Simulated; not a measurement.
The calculation used DFT PBE, scalar-relativistic, plane waves, PAW. All cells share a 420 eV cutoff and Γ-centred k meshes spaced at most about 0.3 Å⁻¹ (about 0.25 or finer for metals, 2π included). No spin polarisation in the final relaxations.

These are static total energies at zero pressure. All come from trial cells, and lower structures may exist.

Question: Which of these relaxed structures of Zr₃Si₂ is the lowest in energy?
A.

```
CELL_PARAMETERS angstrom
-1.62520 1.62520 9.16079
1.62520 -1.62520 9.16079
1.62520 1.62520 -9.16079
ATOMIC_POSITIONS crystal
Zr 0.50000 0.50000 0.00000
Zr 0.12437 0.12437 0.00000
Zr 0.87563 0.87563 0.00000
Si 0.71934 0.71934 0.00000
Si 0.28066 0.28066 0.00000
```

B.

```
CELL_PARAMETERS angstrom
3.36380 0.00000 0.00000
0.00000 3.36380 0.00000
0.00000 0.00000 9.54291
ATOMIC_POSITIONS crystal
Zr 0.50000 0.50000 0.50000
Zr 0.00000 0.00000 0.27825
Zr 0.00000 0.00000 0.72175
Si 0.50000 0.50000 0.00000
Si 0.00000 0.00000 0.00000
```

C.

```
CELL_PARAMETERS angstrom
5.53204 0.00000 0.00000
-2.76602 4.79088 0.00000
0.00000 0.00000 4.70715
ATOMIC_POSITIONS crystal
Zr 0.50000 0.00000 0.00000
Zr 0.00000 0.50000 0.00000
Zr 0.50000 0.50000 0.00000
Si 0.00000 0.00000 0.75210
Si 0.00000 0.00000 0.24790
```

D.

```
CELL_PARAMETERS angstrom
4.67299 0.00000 0.00000
-2.33650 4.04693 0.00000
0.00000 0.00000 5.51551
ATOMIC_POSITIONS crystal
Zr 0.66667 0.33333 0.70979
Zr 0.33333 0.66667 0.29021
Zr 0.00000 0.00000 0.00000
Si 0.66667 0.33333 0.21907
Si 0.33333 0.66667 0.78093
```

Answer: D. It has space group P-3m1 (No. 164); the next, A, with space group I4/mmm (No. 139), lies 260 meV/atom higher. Counting Si atoms around Zr (those within 1.25 times the shortest such distance or 1.15 times the sum of covalent radii; the shortest distance is added where it is long for a bond; a slash parts the counts of unlike sites), the lowest has Zr 5/6 and the next has Zr 2 from 4.0 Å/5.

Cells relaxed within their symmetry can be saddle points. The I4/mmm cell of Zr3Si2 came from shaking the P4/mmm one. Some structure types and database cells were kept out of the candidates from the start, so a known form may be missing.

Run times: 4 of the runs behind this (PBE cell relaxation; inputs of 5 atoms) took 2.2 to 10 min of wall time each, on one thread of Intel Xeon at 2.5 GHz (Skylake/Cascade Lake). Launch command: `dft run input.yaml --threads 1 --pin off --max-ram 2560MiB --backend cpu --events-out ev --progress --plain --runs-dir out`. The hosts were shared with other jobs. The program was a development build.
